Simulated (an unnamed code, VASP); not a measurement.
# Fe in VASP and in the unnamed code

```xyz
4
Lattice="3.6676 0.0000 0.0000 -1.8338 3.1762 0.0000 0.0000 0.0000 4.2321" Properties=species:S:1:pos:R:3 pbc="T T T"
Fe    0.0000    0.0000    1.0580
Fe    0.0000    0.0000    3.1741
Fe    0.0000    2.1175    3.1741
Fe    1.8338    1.0587    1.0580
```

Alike in both runs: task relaxation of cell and atoms; functional r2SCAN; k mesh 6 × 6 × 4; occupations gaussian, width 0.1 eV; no spin polarisation.

|  | VASP | unnamed code |
| --- | --- | --- |
| version | VASP 6.6.1 | unnamed code |
| potentials or method | VASP PAW PBE potentials, release 64 (Fe) | scalar-relativistic, plane waves, PAW |
| plane-wave cutoff (eV) | 600 | 500 |
| valence electrons in the cell | 32 | 64 |

```csv
,VASP,unnamed code,unnamed code less VASP
"gap on the k mesh at the Fermi level, each at its own relaxed structure (eV)",none,none,-
relaxed volume (Å³/atom),12.26,12.28,+0.026
relaxed cell length with the largest relative difference (Å),4.220,4.195,-0.0251
```

A gap of «none» marks a metal or a gap that the smearing closes. The two sets of potentials don't hold the same shells in valence.

Caveats: the k mesh is coarse (spacing up to 0.37 Å⁻¹), so the values aren't converged; the bands computed are all filled at some k points, so no gap is given; the PAW data sets were made with another functional, which shifts forces and pressure a little (VASP); the run has no spin polarisation. Spin polarisation is off, so any magnetic state and its effect on volume and gap are missing.
